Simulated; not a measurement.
The elements of this relaxed trial crystal are hidden behind letters.

```
lattice vectors (Å)
  -1.8079    5.5038    2.6493
   1.8079   -5.5038    2.6493
   1.8079    5.5038   -2.6493
fractional positions
X 0.6737 0.0016 0.6722
X 0.3294 0.0016 0.3278
Z 0.0090 0.0090 0.0000
Q 0.0913 0.2811 0.8103
Q 0.4708 0.2811 0.1897
Q 0.6757 0.1757 0.5000
```

Level of theory: DFT PBE, scalar-relativistic, plane waves, PAW. Cutoff 420 eV, Γ-centred 8×8×8 mesh (6-atom cell), Gaussian smearing of 0.02 eV, no spin polarisation.

| Item | Value |
| --- | --- |
| Space group | Imm2 (No. 44) |
| Conventional cell | a = 3.616 Å, b = 11.008 Å, c = 5.299 Å |
| Volume per atom | 17.57 Å³ |
| Density | 3.57 g/cm³ |
| Energy over the elements | −0.879 eV/atom |
| Gap on the 8×8×8 mesh of the 6-atom cell | 2.68 eV |

Energies are uncorrected and count from the elements' standard states at the same level.

Problem. X is an s-block element of period 2, Z is a d-block element of period 5 and Q is a p-block element of period 3. Which elements are they?

Solution. X = Be, Z = Cd, Q = S, so the formula is Be2CdS3. Density times volume gives a mean mass of 3.57 × 17.57/1.6605 = 37.8 u per atom, and this set has 37.8 u. Around Be lie 4 S at 2.11–2.16 Å; around Cd lie 4 S at 2.53–2.54 Å; around S on a site of symmetry m lie 3 Be at 2.12–2.16 Å and 1 Cd at 2.54 Å; 1 more site not described. Other sets within the hints have nearly the same mass, so mass alone doesn't settle it; this one was computed.

Kohn–Sham gaps at this level usually fall short of measured ones. A later test with randomly moved atoms came back to the same energy, though modes that don't fit the test's cell weren't probed. Another cell of the same search, in Cmc2_1, lies 21 meV/atom lower, so this cell isn't the stable form at this level.

Timing: 3 of the runs behind this (PBE cell relaxation; inputs of 6 to 12 atoms) needed 29 to 95 s of wall time each, on one thread of Arm Neoverse V1. Launch command: `dft run input.yaml --threads 1 --pin off --max-ram 2560MiB --backend cpu --events-out ev --progress --plain --runs-dir out`. The hosts were shared with other jobs. The program was a development build.
